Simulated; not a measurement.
Computed with DFT PBE, scalar-relativistic, plane waves, PAW. All cells share a 420 eV cutoff and Γ-centred k meshes spaced at most about 0.3 Å⁻¹ (about 0.25 or finer for metals, 2π included). No spin polarisation.

All energies are static (0 K, no zero-point motion).

Compare these two cells of GaSb2, each relaxed at this level.

A.

```yaml
crystal:
  lattice:
    - [4.21329, 0.00000, 0.00000]
    - [-2.10664, 3.64881, 0.00000]
    - [0.00000, 0.00000, 5.14020]
  atoms:
    - { symbol: Ga, position: [0.00000, 0.00000, 0.50000] }
    - { symbol: Sb, position: [0.33333, 0.66667, 0.18358] }
    - { symbol: Sb, position: [0.66667, 0.33333, 0.81642] }
```

B.

```yaml
crystal:
  lattice:
    - [3.16730, 0.00000, 0.00000]
    - [0.00000, 3.16730, 0.00000]
    - [0.00000, 0.00000, 7.99147]
  atoms:
    - { symbol: Ga, position: [0.00000, 0.00000, 0.00000] }
    - { symbol: Sb, position: [0.50000, 0.50000, 0.30839] }
    - { symbol: Sb, position: [0.50000, 0.50000, 0.69161] }
```

Task: Which would you expect to be lower, and how large is the difference?

Result: A is lower, by 61 meV/atom. A has space group P-3m1 (No. 164), 26.3 Å³/atom and no gap on its mesh; B has space group P4/mmm (No. 123), 26.7 Å³/atom and no gap. Counting Sb atoms around Ga (those within 1.25 times the shortest such distance or 1.15 times the sum of covalent radii; the shortest distance is added where it is long for a bond), A has Ga 6 and B has Ga 8 from 3.3 Å. Even the lower one lies +0.04 eV/atom against the reference forms of the elements (uncorrected), so neither is stable at this level. In A, around Ga lie 6 Sb at 2.93 Å; Sb has 3 Ga at 2.93 Å and 3 Sb at 3.08 Å. In B, Ga is surrounded by 4 Ga at 3.17 Å and 8 Sb at 3.33 Å; around Sb lie 5 Sb at 3.06–3.17 Å and 4 Ga at 3.33 Å. Both come from invented guesses. Shaken at random and relaxed again, B came back.

These runs have no spin–orbit coupling, which can matter for Sb. Cells without such a test can be saddle points.
